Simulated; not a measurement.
This Sc2Al3N5 structure is the end of a relaxation. The cell was found from a structure generator's guess, not taken from experiment.

All numbers below come from DFT PBE, scalar-relativistic, plane waves, PAW. Cutoff 420 eV, Γ-centred mesh, Gaussian smearing, no spin polarisation.

```
Sc Al N
1.0
    -1.52218    1.52218   10.61522
     1.52218   -1.52218   10.61522
     1.52218    1.52218  -10.61522
Sc Al N
2 3 5
Direct
  0.60261 0.60261 0.00000
  0.39739 0.39739 0.00000
  0.00000 0.00000 0.00000
  0.20274 0.20274 0.00000
  0.79726 0.79726 0.00000
  0.10188 0.10188 0.00000
  0.70503 0.70503 0.00000
  0.29497 0.29497 0.00000
  0.89812 0.89812 0.00000
  0.50000 0.50000 0.00000
```

The zero of energy is the elements' standard structures at the same level (N₂ as a molecule); no fitted shifts are applied.

(1) Find its symmetry and describe it.

(2) How far does it lie from the elements in energy?

(3) Is it a metal?

Answers

(1) I4/mmm (No. 139), with Sc and Al ordered on rock salt sites. Conventional cell: a = 3.044 Å, c = 21.230 Å. Sc is surrounded by 6 N at 2.15–2.18 Å, 8 Al at 3.03–3.06 Å and 4 Sc at 3.04 Å; Al on a site of symmetry 4/mmm has 6 N at 2.15–2.16 Å, 4 Al at 3.04 Å and 8 Sc at 3.06 Å; Al on a site of symmetry 4mm is surrounded by 1 N at 1.96 Å, 5 N at 2.14–2.15 Å, 8 Al at 2.94–3.04 Å and 4 Sc at 3.03 Å; around N on a site of symmetry 4mm lie 2 Al at 2.14–2.16 Å and 4 Sc at 2.15 Å; 2 more sites not described.

(2) −1.330 eV/atom. Whether it is stable depends on the other phases of the system, which aren't compared here.

(3) No, the gap on the 12×12×12 mesh is 0.74 eV.

The last run used a 12×12×12 mesh for its 10-atom cell and Gaussian smearing of 0.02 eV. Kohn–Sham gaps at this level usually fall short of measured ones. A structure relaxed within its symmetry needn't be a true minimum.

Wall-clock times with 10 atoms in the input, where recorded: PBE single point, 16 s; PBE cell relaxation (2 runs), 63 s to 2.4 min each. They ran on 4 threads of Intel Xeon at 2.5 GHz (Skylake/Cascade Lake). Launch command: `dft run input.yaml --threads 4 --pin off --max-ram 8192MiB --backend cpu --events-out ev --progress --plain --runs-dir out`. Each time covers all that its run computed. The hosts were shared, and the program was a development build.
